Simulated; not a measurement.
# RhO2 (Fm-3m): settings compared, part 2 of 2

Earlier steps stand in the parts before.

### Step 3. Relaxation of cell and atoms, PBE

input.yaml reads:

```yaml
crystal:
  lattice:
    - [0.0, 2.39676113, 2.39676113]
    - [2.39676113, 0.0, 2.39676113]
    - [2.39676113, 2.39676113, 0.0]
  atoms:
    - { symbol: Rh, position: [0.0, 0.0, 0.0] }
    - { symbol: O, position: [0.25, 0.25, 0.25] }
    - { symbol: O, position: [0.75, 0.75, 0.75] }
hamiltonian:
  xc: pbe
  pseudopotentials: { kind: paw }
kpoints:
  mp_grid: { grid: [10, 10, 10] }
scf:
  occupations: { method: fermi_dirac, width: 0.05 }
output:
  forces: true
  stress: true
  eigenvalues: true
  write_density: true
  write_potential: true
  elf: true
  volumetric_format: npy
relax:
  f_tol: 0.01
  max_steps: 40
  cell: { stress_tol: 0.05 }
```

Potentials or basis: built-in PAW.

The run is started by

```console
dft run input.yaml --threads 2 --pin off --max-ram 5632MiB --backend cpu --events-out ev --progress --plain --runs-dir out
```

The log of the run:

```text
Warning: RAYON_NUM_THREADS=2 ignored (pool sized by the plan → 2); use --threads N
Engine: dft, x86_64-unknown-linux-gnu
Pseudopotentials: kind: paw
Pseudopotential: Rh, paw, valence charge 17, recommended cutoff 420 eV (normal), Rh.paw
Pseudopotential: O, paw, valence charge 6, recommended cutoff 420 eV (normal), O.paw
Functional definition: PBE
  parameter kappa = 0.804
  parameter beta = 0.06672455060314922
  exchange = pbe_x(kappa = kappa, mu = beta*pi^2/3)
  correlation = pbe_c(beta = beta)
Crystal: 3 atoms, lattice volume = 27.536 Å³
Basis set: ecut = 420 eV, 537 PW (Γ), exchange–correlation on 48×48×48 points (8 copies of the dense FFT grid, shifted against one another)
Bands: 19, of which v1, the nominal top of the filled ones, is band 15 counted from 1 (14 counted from 0)
Symmetry: 48 space group operations
Space group: Fm-3m (ITA 225), of the structure as read, at distance tolerance 3.0e-5 Å
k-points: 47 of 1000
Non-local potential: Rh, projectors of the file, l = 0: 3, l = 1: 2, l = 2: 2, l = 3: 1
Non-local potential: O, projectors of the file, l = 0: 2, l = 1: 2, l = 2: 1
PAW form: soft (Blöchl's): semilocal exchange-correlation on the pseudo side does not see the compensation charge
PAW one-centre angular grid: Rh, 590 points (default); XC on 64 Gauss nodes
PAW one-centre angular grid: O, 110 points (default); XC on 64 Gauss nodes
Initial density: superposition of atomic densities (neutral atoms: chi_scale 0, normalization atom), corrected by the library's trained network
Initial wavefunctions: pseudopotential atomic-orbital guess
Functional: x = pbe(κ = 0.804, μ = 0.2195149727645171), c = pbe(β = 0.06672455060314922)
SCF iter   1: F=—  HF=-7534.175918 eV  |F-HF|=—  |Δ(HF+E_count)|=         —  Δρ=6.87e-3  dr2=1.66e-2  ethr=1.77e-3  ⟨swp⟩=6.1  Hψ=4092  notcnv=0
preconditioner: auto → LDOS  [metal: Δε(μ)=0.027 eV  Ē_g=12.944 eV  σ=0.050 eV  W_gap=0.14  n_scr=14 (ndim 8)  ℏωp=32.4 eV  f_vac=0.031  D(μ)=1.03/eV (n_scr^D=8)  β→1.0]
SCF iter   2: F=—  HF=-7534.175820 eV  |F-HF|=—  |Δ(HF+E_count)|=   9.74e-5  Δρ=2.89e-3  dr2=2.15e-3  ethr=5.71e-5  ⟨swp⟩=2.3  Hψ=1738  notcnv=0  defer=6
SCF iter   3: F=—  HF=-7534.175547 eV  |F-HF|=—  |Δ(HF+E_count)|=   2.73e-4  Δρ=6.00e-4  dr2=8.93e-5  ethr=7.43e-6  ⟨swp⟩=2.1  Hψ=1522  notcnv=0  defer=6
[... 85 lines left out ...]
basis re-selected at this cell: Δ(F+E_penalty+E_count) = -2.291e-4 eV, ΔP = +0.001 GPa vs the last step (what re-selecting the basis moved, of the pressure what is left beyond the Pulay correction that the steps carried, after the strain that the cell walked since its last selection, with what the two solves' SCF thresholds leave and, on support functions, any second-order correction that the steps lacked; it is no measure of the basis error at this ecutwfc). This SCF's stress stands 2.40e-3 GPa from its target on what of the cell is left free (relax.cell.stress_tol is 5.00e-2 GPa) and its largest allowed force component is 4.24e-17 eV/Å (relax.f_tol is 1.00e-2 eV/Å): within both
SCF converged after 5 iterations
Free energy (F): -7534.303851 eV
Harris-Foulkes:  -7534.303851 eV  (|F-HF|=1.82e-12)
Internal energy: -7534.294882 eV  (E = F + TS)
E sigma→0 (E₀):  -7534.299366 eV
Entropy (-TS):   -0.008969 eV (-2.990 meV/atom)
Fermi energy:    14.133151 eV
--- Per-component energies (eV) ---
  E_band       = -180.778166
  E_kinetic    = 916.059431
  E_local      = -2477.956998  (includes V_loc(G=0)·N_el)
  E_nonlocal   = 450.196711
  E_hartree    = 866.740773
  E_xc         = -366.860198
  E_vxc        = -463.473794  (∫ρ·V_xc dr)
  E_paw        = -3900.566567  (= ΣΔE_a)
  E_vpaw       = -339.090318  (= ΣTr[D̂ρ^β])
  E_aug_tail   = 0.005228  (compensation charges beyond the density's cutoff)
  E_ewald      = -3021.913261
  E_smearing   = -0.008969  (= −TS)
  E_closure    = -0.000000  (closes the sum)
  Σ components = -7534.303851   (vs F -7534.303851, Δ=0.00e0)
--- Forces (eV/Å), atoms counted from 1 ---
  atom   1  Rh     0.00000000    -0.00000000    -0.00000000
  atom   2  O     -0.00000000    -0.00000000    -0.00000000
  atom   3  O      0.00000000     0.00000000     0.00000000
  max |Σ_I F_I| component: 2.31e-17 eV/Å
--- Stress (GPa, compression-positive) ---
        0.002397       0.000000       0.000000
        0.000000       0.002397      -0.000000
        0.000000       0.000000       0.002397
  P = ⅓ Tr σ = 0.0024 GPa (0.024 kbar)
--- Band table (eV; the first three rows and the last of 47) ---
  k-point 0: bands = ["-65.5282", "-33.3507", "-33.3507", "-33.3507", "-6.5976", "-3.1250", "6.3357", "6.3357", "6.3357", "11.5627", "11.5627", "11.8414", "11.8414", "11.8414", "16.4794", "16.4794", "16.4794", "19.6501", "26.6031"]
  k-point 1: bands = ["-65.5279", "-33.3564", "-33.3516", "-33.3516", "-6.4980", "-3.2549", "6.4242", "6.4242", "6.6167", "11.0700", "11.0700", "11.5316", "12.2675", "12.2675", "16.1775", "16.3848", "16.3848", "20.0441", "26.3135"]
  k-point 2: bands = ["-65.5270", "-33.3713", "-33.3537", "-33.3537", "-6.2206", "-3.5831", "6.6623", "6.6623", "7.3616", "10.5520", "10.5520", "10.8127", "12.5561", "12.5561", "15.3663", "16.1952", "16.1952", "21.0605", "25.7406"]
  k-point 46: bands = ["-65.5236", "-33.3974", "-33.3852", "-33.3717", "-4.8150", "-4.6932", "6.4268", "7.2275", "8.8773", "9.2497", "9.6311", "12.2478", "12.4492", "12.8954", "13.6851", "14.3494", "15.5881", "25.0541", "26.0402"]
--- Relaxed structure (6 steps of the walk, 6 accepted, 3 SCFs on fresh bases) ---
  F+E_penalty+E_count = -7534.30385086 eV   max|allowed force component| = 4.240e-17 eV/Å   (the final SCF, on the basis selected at the relaxed cell)
  cell:  # Å, volume = 29.5909 Å³
    - [-9.89219632519616e-34, 2.454950152482439, 2.454950152482439]
    - [2.454950152482439, -1.7346149874091395e-33, 2.454950152482439]
    - [2.454950152482439, 2.454950152482439, -1.1271520243081141e-33]
  atoms:
    - { symbol: Rh, position: [-1.8490772825896168e-34, 1.4626453397196057e-34, 1.7557607693096914e-34] }
    - { symbol: O, position: [0.25, 0.25, 0.25] }
    - { symbol: O, position: [0.7500000000000001, 0.7500000000000001, 0.7500000000000001] }
```

rho_z.tsv:

```text
# z_ang	rho[e/angstrom^3]
# format = dft-planar-average/11
# lattice	-0.000000000	2.454950152	2.454950152
# lattice	2.454950152	-0.000000000	2.454950152
# lattice	2.454950152	2.454950152	-0.000000000
# sites	3
# site	45	0.000000000	-0.000000000	-0.000000000
# site	8	1.227475076	1.227475076	1.227475076
# site	8	3.682425229	3.682425229	3.682425229
0.000000	1.664370e0
0.144659	1.647947e0
0.289319	1.583140e0
0.433978	1.459036e0
0.578637	1.299797e0
0.723297	1.132997e0
[... 16 lines left out ...]
3.182505	1.583140e0
3.327164	1.647947e0
```

Wall time 3.5 s (2 threads of AMD EPYC 9R45 (Zen 5), shared host); peak memory 0.39 GiB.

What came out:

* Free energy: -7534.3039 eV
* Relaxed volume: 9.86 Å³/atom
* Relaxed cell: a = 3.472 Å, b = 3.472 Å, c = 3.472 Å, α = 60.00°, β = 60.00°, γ = 60.00°
* Space group after relaxing (to 0.05 Å): Fm-3m (No. 225)
* Energy gained by relaxing: 42.8 meV/atom
* Ionic steps: 9
* Pressure after relaxing: 0.0 GPa
* Band gap on the k mesh: none (metal or under the smearing width)

Step by step:
```tsv
step	energy change (eV)	largest force (eV/Å)	volume (Å³)
1	0.0000	0.0000	27.54
2	-0.1100	0.0000	29.11
3	-0.1124	0.0000	29.45
4	-0.1123	0.0000	29.49
5	-0.1279	0.0000	29.49
6	-0.1277	0.0000	29.59
7	-0.1281	0.0000	29.59
8	-0.1280	0.0000	29.59
9	-0.1283	0.0000	29.59
```

Final structure:
```
Rh O
1.0
     0.00000    2.45495    2.45495
     2.45495    0.00000    2.45495
     2.45495    2.45495    0.00000
Rh O
1 2
Direct
  0.00000 0.00000 0.00000
  0.25000 0.25000 0.25000
  0.75000 0.75000 0.75000
```

Caveat: the plane-wave basis is chosen anew once the cell has moved, so the energies of steps on either side of that aren't comparable; the pressure holds a Pulay correction of +0.9 GPa for the finite cutoff; an odd number of electrons without spin polarisation forces a metal; a magnetic or distorted state may lie lower.

### Step 4. Relaxation of cell and atoms, PBEsol

Edit input.yaml of step 3 so:

```diff
@@ -10,3 +10,3 @@
 hamiltonian:
-  xc: pbe
+  xc: pbesol
   pseudopotentials: { kind: paw }
@@ -20,6 +20,2 @@
   eigenvalues: true
-  write_density: true
-  write_potential: true
-  elf: true
-  volumetric_format: npy
 relax:
```

The run is started by

```console
dft run input.yaml --threads 2 --pin off --max-ram 5632MiB --backend cpu --events-out ev --progress --plain --runs-dir out
```

Run time: 2.5 s. Hardware: 2 threads of AMD EPYC 9R45 (Zen 5), shared host; peak memory 0.39 GiB.

The run converged. Its results:

```
Free energy                            : -7457.1235 eV
Relaxed volume                         : 9.49 Å³/atom
Relaxed cell                           : a = 3.427 Å, b = 3.427 Å, c = 3.427 Å, α = 60.00°, β = 60.00°, γ = 60.00°
Space group after relaxing (to 0.05 Å) : Fm-3m (No. 225)
Energy gained by relaxing              : 9.4 meV/atom
Ionic steps                            : 7
Pressure after relaxing                : 0.0 GPa
Band gap on the k mesh                 : none (metal or under the smearing width)
```

The path:
```csv
step,energy change (eV),largest force (eV/Å),volume (Å³)
1,0.0000,0.0000,27.54
2,-0.0221,0.0000,28.27
3,-0.0220,0.0000,28.41
4,-0.0220,0.0000,28.42
5,-0.0282,0.0000,28.42
6,-0.0280,0.0000,28.46
7,-0.0282,0.0000,28.46
```

Final structure:
```
Rh O
1.0
     0.00000    2.42314    2.42314
     2.42314    0.00000    2.42314
     2.42314    2.42314    0.00000
Rh O
1 2
Cartesian
  0.0000 0.0000 0.0000
  1.2116 1.2116 1.2116
  3.6347 3.6347 3.6347
```

Levels at points of the mesh, in eV from the Fermi level:
```
             k point  band 10  band 11  band 12  band 13  band 14  band 15  band 16  band 17  band 18  band 19
  (0.00, 0.00, 0.00)    -2.75    -2.75    -2.47    -2.47    -2.47     2.47     2.47     2.47     5.52    12.31
 (0.00, 0.00, -0.50)    -4.83    -4.13    -4.13    -2.45    -2.45    -0.96     2.09     2.09     8.83    11.27
(0.00, -0.50, -0.50)    -4.86    -4.86    -2.12    -1.71    -1.63    -0.95     1.34     1.34    10.61    12.08
```

Caveat: the plane-wave basis is chosen anew once the cell has moved, so the energies of steps on either side of that aren't comparable; the pressure holds a Pulay correction of +0.9 GPa for the finite cutoff; an odd number of electrons without spin polarisation forces a metal; a magnetic or distorted state may lie lower; the PAW data sets come from PBE, with cores solved anew for the run's functional, which leaves a small shift of forces and pressure.

### Step 5. Relaxation of cell and atoms, RPBE

Edit input.yaml of step 4 so:

```diff
@@ -10,3 +10,3 @@
 hamiltonian:
-  xc: pbesol
+  xc: rpbe
   pseudopotentials: { kind: paw }
```

The run is started by

```console
dft run input.yaml --threads 2 --pin off --max-ram 5632MiB --backend cpu --events-out ev --progress --plain --runs-dir out
```

It took 3 s on 2 threads of AMD EPYC 9R45 (Zen 5), shared host; peak memory 0.39 GiB.

Results (log left out):

- Free energy: -7545.1837 eV
- Relaxed volume: 10.10 Å³/atom
- Relaxed cell: a = 3.499 Å, b = 3.499 Å, c = 3.499 Å, α = 60.00°, β = 60.00°, γ = 60.00°
- Space group after relaxing (to 0.05 Å): Fm-3m (No. 225)
- Energy gained by relaxing: 72.0 meV/atom
- Ionic steps: 8
- Pressure after relaxing: 0.0 GPa
- Band gap on the k mesh: none (metal or under the smearing width)

Step by step:
```csv
step,energy change (eV),largest force (eV/Å),volume (Å³)
1,0.0000,0.0000,27.54
2,-0.1881,0.0000,29.56
3,-0.1947,0.0000,30.07
4,-0.1945,0.0000,30.15
5,-0.2154,0.0000,30.15
6,-0.2153,0.0000,30.28
7,-0.2152,0.0000,30.29
8,-0.2161,0.0000,30.29
```

Final structure:
```xyz
3
Lattice="0.0000 2.4742 2.4742 2.4742 0.0000 2.4742 2.4742 2.4742 0.0000" Properties=species:S:1:pos:R:3 pbc="T T T"
Rh    0.0000    0.0000    0.0000
O     1.2371    1.2371    1.2371
O     3.7112    3.7112    3.7112
```

Levels at points of the mesh, in eV from the Fermi level:
```
             k point  band 12  band 13  band 14  band 15  band 16  band 17
  (0.00, 0.00, 0.00)    -2.19    -2.19    -2.19     2.28     2.28     2.28
 (0.00, 0.00, -0.50)    -3.70    -2.21    -2.21    -0.95     1.93     1.93
(0.00, -0.50, -0.50)    -1.95    -1.53    -1.42    -0.96     1.29     1.29
```

Caveat: the plane-wave basis is chosen anew once the cell has moved, so the energies of steps on either side of that aren't comparable; the pressure holds a Pulay correction of +0.8 GPa for the finite cutoff; an odd number of electrons without spin polarisation forces a metal; a magnetic or distorted state may lie lower; the PAW data sets come from PBE, with cores solved anew for the run's functional, which leaves a small shift of forces and pressure.

### Step 6. Overview

```tsv
level	gap on the mesh (eV)	pressure (GPa)	relaxed volume (Å³/atom)
LDA	none	0.0	9.25
PBE	none	0.0	9.86
PBEsol	none	0.0	9.49
RPBE	none	0.0	10.10
```

Alike in all rows: task relaxation of cell and atoms; potentials or basis built-in PAW; no spin polarisation; cell relaxed; k mesh 10 × 10 × 10; cutoff (eV) 420; smearing fermi-dirac 0.05 eV.

Caveats: the plane-wave basis is chosen anew once the cell has moved, so the energies of steps on either side of that aren't comparable; an odd number of electrons without spin polarisation forces a metal; a magnetic or distorted state may lie lower; the PAW data sets come from PBE, with cores solved anew for the run's functional, which leaves a small shift of forces and pressure (some runs).

Total energies depend on the potentials used, so only differences within one code and one set of settings carry meaning.
